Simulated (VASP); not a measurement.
# CoSi2 in VASP: work function with PBEsol

Aim: the work function of CoSi2 with PBEsol.

Program: VASP 6.6.1. These are calculated values, not measurements. Logs are shortened: lines on timing, memory, paths and dates and some standing lists are left out, and cuts for length are marked.

**1. The structure**

The cell holds a slab with vacuum, 6 atoms: a = 3.844 Å, b = 3.844 Å, c = 30.379 Å, α = 90.00°, β = 90.00°, γ = 120.00°.

The cell was built by a generator and needn't be a form met in nature.

**2. Work function, PBEsol**

File INCAR:

```
SYSTEM = CoSi2
ALGO = Normal
DIPOL = 0.5 0.5 0.500
EDIFF = 1E-7
ENCUT = 520
GGA = PS
IDIPOL = 3
ISIF = 2
ISMEAR = 1
LASPH = .TRUE.
LCHARG = .TRUE.
LDIPOL = .TRUE.
LELF = .TRUE.
LREAL = .FALSE.
LVACPOTAV = .TRUE.
LVHAR = .TRUE.
LWAVE = .FALSE.
NELM = 150
PREC = Accurate
SIGMA = 0.1
```

File KPOINTS:

```
k-points
0
G
  10 10 1
  0 0 0
```

File POSCAR:

```
CoSi2                                   
1.0
    3.8436203400      0.0000000000      0.0000000000
   -1.9218101200      3.3286729000      0.0000000000
    0.0000000000      0.0000000000     30.3791969200
  Si              Co            
     4     2
Direct
     0.6666669999999968    0.3333330000000032    0.4298350940262395
     0.0000000000000000    0.0000000000000000    0.4749377914473630
     0.3333340000000007    0.6666659999999993    0.5250622085526372
     0.6666669999999968    0.3333330000000032    0.5701649059737605
     0.3333340000000007    0.6666659999999993    0.4502488539839256
     0.0000000000000000    1.0000000000000000    0.5497511460160744
```

Potentials or basis: VASP PAW PBE potentials, release 64 (Si, Co).

Launch:

```bash
cat potpaw_PBE.64/Si/POTCAR potpaw_PBE.64/Co/POTCAR > POTCAR
mpirun -np 1 vasp_std > vasp.out
```

OUTCAR:

```text
SYSTEM = CoSi2
   EDIFF = 1E-7
   ENCUT = 520
   GGA = PS
   ISIF = 2
   ISMEAR = 1
   LASPH = .TRUE.
   LREAL = .FALSE.
   NELM = 150
   PREC = Accurate

 ion  position               nearest neighbor table
   1  0.667  0.333  0.430-   5 2.30   5 2.30   5 2.30   2 2.61   2 2.61   2 2.61
   2  0.000  0.000  0.475-   6 2.27   5 2.34   5 2.34   5 2.34   1 2.61   1 2.61   1 2.61   3 2.69
                             3 2.69   3 2.69
   3  0.333  0.667  0.525-   5 2.27   6 2.34   6 2.34   6 2.34   4 2.61   4 2.61   4 2.61   2 2.69
                             2 2.69   2 2.69
   4  0.667  0.333  0.570-   6 2.30   6 2.30   6 2.30   3 2.61   3 2.61   3 2.61
   5  0.333  0.667  0.450-   3 2.27   1 2.30   1 2.30   1 2.30   2 2.34   2 2.34   2 2.34
   6  0.000  0.000  0.550-   2 2.27   4 2.30   4 2.30   4 2.30   3 2.34   3 2.34   3 2.34

  LATTYP: Found a hexagonal cell.
 ALAT       =     3.8436203400
 C/A-ratio  =     7.9037975223

  Lattice vectors:

 A1 = (   3.8436203400,   0.0000000000,   0.0000000000)
 A2 = (  -1.9218101200,   3.3286729000,   0.0000000000)
 A3 = (   0.0000000000,   0.0000000000,  30.3791969200)

Analysis of symmetry for initial positions (statically):
=====================================================================
 Subroutine PRICEL returns:
 Original cell was already a primitive cell.

 Routine SETGRP: Setting up the symmetry group for a
 hexagonal supercell.

 Subroutine GETGRP returns: Found 12 space group operations
 (whereof  6 operations were pure point group operations)
 out of a pool of 24 trial point group operations.

The static configuration has the point symmetry C_3v.
 The point group associated with its full space group is D_3d.

Analysis of symmetry for dynamics (positions and initial velocities):
=====================================================================
 Subroutine PRICEL returns:
 Original cell was already a primitive cell.

 Routine SETGRP: Setting up the symmetry group for a
 hexagonal supercell.

 Subroutine GETGRP returns: Found 12 space group operations
 (whereof  6 operations were pure point group operations)
 out of a pool of 24 trial point group operations.

The dynamic configuration has the point symmetry C_3v.
 The point group associated with its full space group is D_3d.

 Subroutine INISYM returns: Found 12 space group operations
 (whereof  6 operations are pure point group operations),
 and found     1 'primitive' translations

----------------------------------------------------------------------------------------

                                     Primitive cell

  volume of cell :     388.6762

  direct lattice vectors                    reciprocal lattice vectors
     3.843620340  0.000000000  0.000000000     0.260171378  0.150210009  0.000000000
    -1.921810120  3.328672900  0.000000000     0.000000000  0.300420026  0.000000000
     0.000000000  0.000000000 30.379196920     0.000000000  0.000000000  0.032917263

  length of vectors
     3.843620340  3.843620352 30.379196920     0.300420027  0.300420026  0.032917263

  position of ions in fractional coordinates (direct lattice)
     0.666667000  0.333333000  0.429835094
     0.000000000  0.000000000  0.474937791
     0.333334000  0.666666000  0.525062209
     0.666667000  0.333333000  0.570164906
     0.333334000  0.666666000  0.450248854
     0.000000000  0.000000000  0.549751146

  ion indices of the primitive-cell ions
   primitive index   ion index
                 1           1
                 2           2
                 3           3
                 4           4
                 5           5
                 6           6

----------------------------------------------------------------------------------------

 KPOINTS: k-points

Automatic generation of k-mesh.
 Grid dimensions read from file:
 generate k-points for:   10   10    1

 Generating k-lattice:

  Cartesian coordinates                     Fractional coordinates (reciprocal lattice)
     0.026017138  0.015021001  0.000000000     0.100000000 -0.000000000  0.000000000
     0.000000000  0.030042003  0.000000000     0.000000000  0.100000000  0.000000000
     0.000000000  0.000000000  0.032917263     0.000000000  0.000000000  1.000000000

  Length of vectors
     0.030042003  0.030042003  0.032917263

  Shift w.r.t. Gamma in fractional coordinates (k-lattice)
     0.000000000  0.000000000  0.000000000

 Subroutine IBZKPT returns following result:
 ===========================================

 Found     14 irreducible k-points:

 Following reciprocal coordinates:
            Coordinates               Weight
  0.000000  0.000000  0.000000      1.000000
  0.100000 -0.000000  0.000000      6.000000
  0.200000 -0.000000  0.000000      6.000000
  0.300000  0.000000  0.000000      6.000000
  0.400000  0.000000  0.000000      6.000000
  0.500000 -0.000000  0.000000      3.000000
  0.100000  0.100000  0.000000      6.000000
  0.200000  0.100000  0.000000     12.000000
  0.300000  0.100000  0.000000     12.000000
  0.400000  0.100000  0.000000     12.000000
  0.200000  0.200000  0.000000      6.000000
  0.300000  0.200000  0.000000     12.000000
  0.400000  0.200000  0.000000      6.000000
  0.300000  0.300000  0.000000      6.000000
   k-points           NKPTS =     14   k-points in BZ     NKDIM =     14   number of bands    NBANDS=     21
   number of dos      NEDOS =    301   number of ions     NIONS =      6
   total plane-waves  NPLWV = 216000
   dimension x,y,z NGX =    30 NGY =   30 NGZ =  240
   dimension x,y,z NGXF=    60 NGYF=   60 NGZF=  480
   ions per type =               4   2
   NGX,Y,Z   is equivalent  to a cutoff of  12.98, 12.98, 13.13 a.u.
   NGXF,Y,Z  is equivalent  to a cutoff of  25.95, 25.95, 26.27 a.u.
 SYSTEM =  CoSi2
   PREC   = accura    normal or accurate (medium, high low for compatibility)
   ISTART =      0    job   : 0-new  1-cont  2-samecut
   ICHARG =      2    charge: 1-file 2-atom 10-const
   ISPIN  =      1    spin polarized calculation?
   LNONCOLLINEAR =      F non collinear calculations
   LSORBIT =      F    spin-orbit coupling
   LASPH  =      T    aspherical Exc in radial PAW
   ENCUT  =  520.0 eV  38.22 Ry    6.18 a.u.   7.15  7.15 56.49*2*pi/ulx,y,z
   NELM   =    150;   NELMIN=  2; NELMDL= -5     # of ELM steps
   EDIFF  = 0.1E-06   stopping-criterion for ELM
   LREAL  =      F    real-space projection
   EDIFFG = 0.1E-05   stopping-criterion for IOM
   NSW    =      0    number of steps for IOM
   IBRION =     -1    ionic relax: 0-MD 1-quasi-New 2-CG
   NFREE  =      0    steps in history (QN), initial steepest desc. (CG)
   ISIF   =      2    stress and relaxation
   ISYM   =      2    0-nonsym 1-usesym 2-fastsym
   POTIM  = 0.5000    time-step for ionic-motion
   TEBEG  =    0.0;   TEEND  =   0.0 temperature during run
   PSTRESS=    0.0 pullay stress
   NELECT =      34.0000    total number of electrons
   NUPDOWN=      -1.0000    fix difference up-down
   EMIN   =  10.00;   EMAX   =-10.00  energy-range for DOS
   EFERMI =   0.00;   METHOD = LEGACY
   ISMEAR =     1;   SIGMA  =   0.10  broadening in eV -4-tet -1-fermi 0-gaus
   EFERMI_NEDOS =   21; number of points for ismear=-14 and -15
   IALGO  =     38    algorithm
   IMIX   =      4    mixing-type and parameters
     AMIX     =   0.40;   BMIX     =  1.00
     AMIX_MAG =   1.60;   BMIX_MAG =  1.00
  volume/ion in A,a.u.               =      64.78       437.15
  Fermi-wavevector in a.u.,A,eV,Ry     =   0.726728  1.373317  7.185692  0.528133
  Thomas-Fermi vector in A             =   1.817774
   LORBIT       =      0    0 simple, 1 ext, 2 COOP (PROOUT), +10 PAW based schemes
   GGA     = PS    functional components
   LHFCALC =     F    Hartree Fock is set to
   AEXX    =    0.0000 exact exchange contribution
   IVDW    =     0    specifies the selected vdW correction
   LEPSILON=     F    determine dielectric tensor
   LRPA    =     F    only Hartree local field effects (RPA)
 non-spin polarized calculation
 Methfessel and Paxton  Order N= 1 SIGMA  =   0.10
  energy-cutoff  :      520.00
  volume of cell :      388.68
 maximum number of plane-waves:     10525
 NGX is ok and might be reduce to    30
   NGX = 15   NGY = 15   NGZ =113

 number of electron      33.9999993 magnetization

 dipolmoment           0.000000      0.000000      0.000000 electrons x Angstroem

 Free energy of the ion-electron system (eV)
  ---------------------------------------------------
  ext. energy  EPLUGINS =         0.00000000
  ---------------------------------------------------
  free energy    TOTEN  =       -39.28214243 eV

  energy without entropy =      -39.28053446  energy(sigma->0) =      -39.28160644

 E-fermi :  -2.1770     XC(G=0):  -2.9483

 val. band max:       -2.2134066922   @ k =   0.4000   0.1000   0.0000
 cond. band min:      -2.1311043116   @ k =   0.2000  -0.0000   0.0000
 fundamental gap:      0.0823023805
 Fermi energy:        -2.1770406893

 k-point     1 :       0.0000    0.0000    0.0000
  band No.  band energies     occupation
      1     -14.6449      2.00000
      2     -12.5956      2.00000
      3      -8.9195      2.00000
      4      -6.0386      2.00000
      5      -6.0385      2.00000
      6      -5.8130      2.00000
[... 13 lines left out ...]
     20       0.3229      0.00000
     21       0.3316      0.00000

 k-point     2 :       0.1000   -0.0000    0.0000
  band No.  band energies     occupation
      1     -14.5149      2.00000
      2     -12.4670      2.00000
      3      -8.8625      2.00000
      4      -6.5277      2.00000
      5      -6.0521      2.00000
      6      -5.9954      2.00000
[... 13 lines left out ...]
     20       0.2506      0.00000
     21       0.4933      0.00000
[... 247 lines left out ...]
      5      -7.6822      2.00000
      6      -6.3985      2.00000
[... 13 lines left out ...]
     20      -0.8028     -0.00000
     21       0.9457      0.00000

 k-point    14 :       0.3000    0.3000    0.0000
  band No.  band energies     occupation
      1     -11.3898      2.00000
      2     -10.5105      2.00000
      3     -10.1206      2.00000
      4      -9.5800      2.00000
      5      -7.5013      2.00000
      6      -6.9408      2.00000
[... 13 lines left out ...]
     20      -0.8674     -0.00000
     21       1.6140      0.00000

------------------------ aborting loop because EDIFF is reached ----------------------------------------

 vacuum level on the upper side and lower side of the slab       (xc-potential included)        -0.093        -0.093

  FORCE on cell =-STRESS in cart. coord.  units (eV):
  Direction    XX          YY          ZZ          XY          YZ          ZX
  --------------------------------------------------------------------------------------
  -------------------------------------------------------------------------------------
  Total       -5.0325833     -5.0325834      0.0278459     -0.0000001     -0.0000000      0.0000000
  in kB      -20.7450107    -20.7450112      0.1147845     -0.0000003     -0.0000000      0.0000000
  external PRESSURE =     -13.7917458 kB  Pullay stress =       0.0000000 kB

 VOLUME and BASIS-vectors are now :
 -----------------------------------------------------------------------------
  energy-cutoff  :      520.00
  volume of cell :      388.68
      direct lattice vectors                 reciprocal lattice vectors
     3.843620340  0.000000000  0.000000000     0.260171378  0.150210009  0.000000000
    -1.921810120  3.328672900  0.000000000     0.000000000  0.300420026  0.000000000
     0.000000000  0.000000000 30.379196920     0.000000000  0.000000000  0.032917263

 POSITION                                       TOTAL-FORCE (eV/Angst)
 -----------------------------------------------------------------------------------
      1.92181      1.10956     13.05804        -0.000000      0.000000      0.009918
      0.00000      0.00000     14.42823         0.000000      0.000000     -0.017400
      0.00000      2.21911     15.95097        -0.000000      0.000000      0.017400
      1.92181      1.10956     17.32115         0.000000     -0.000000     -0.009918
      0.00000      2.21911     13.67820        -0.000000      0.000000     -0.017443
      0.00000      0.00000     16.70100         0.000000     -0.000000      0.017443
 -----------------------------------------------------------------------------------
    total drift:                               -0.000061      0.000035      0.000468

  FREE ENERGIE OF THE ION-ELECTRON SYSTEM (eV)
  ---------------------------------------------------
  free  energy   TOTEN  =       -39.2821424283 eV

  energy  without entropy=      -39.2805344601  energy(sigma->0) =      -39.28160644

 vacuum level on the upper side and lower side of the slab         3.005         3.005
```

Wall time 4 min (1 thread of Intel Xeon Platinum 8488C (Sapphire Rapids), shared host); peak memory 0.52 GiB.

What came out:

```
Free energy                     : -39.2821 eV
Largest force                   : 0.017 eV/Å
Band gap on the k mesh          : none (metal or under the smearing width)
Work function of the upper face : 5.18 eV
Work function of the lower face : 5.18 eV
```

Forces in eV/Å, atoms in the order of the input:
```
Si   0.000  0.000  0.010
Si   0.000  0.000 -0.017
Si   0.000  0.000  0.017
Si   0.000  0.000 -0.010
Co   0.000  0.000 -0.017
Co   0.000  0.000  0.017
```

Levels at points of the mesh, in eV from the Fermi level:
| k point | band 14 | band 15 | band 16 | band 17 | band 18 | band 19 | band 20 | band 21 |
| --- | --- | --- | --- | --- | --- | --- | --- | --- |
| (0.00, 0.00, 0.00) | -0.91 | 0.76 | 0.76 | 2.08 | 2.34 | 2.50 | 2.50 | 2.51 |
| (0.50, 0.00, 0.00) | -1.42 | -1.31 | -1.10 | -0.82 | -0.11 | 1.23 | 1.72 | 2.41 |

Caveat: the PAW data sets were made with another functional, which shifts forces and pressure a little. Spin polarisation is off, so any magnetic state and its effect on volume and gap are missing.
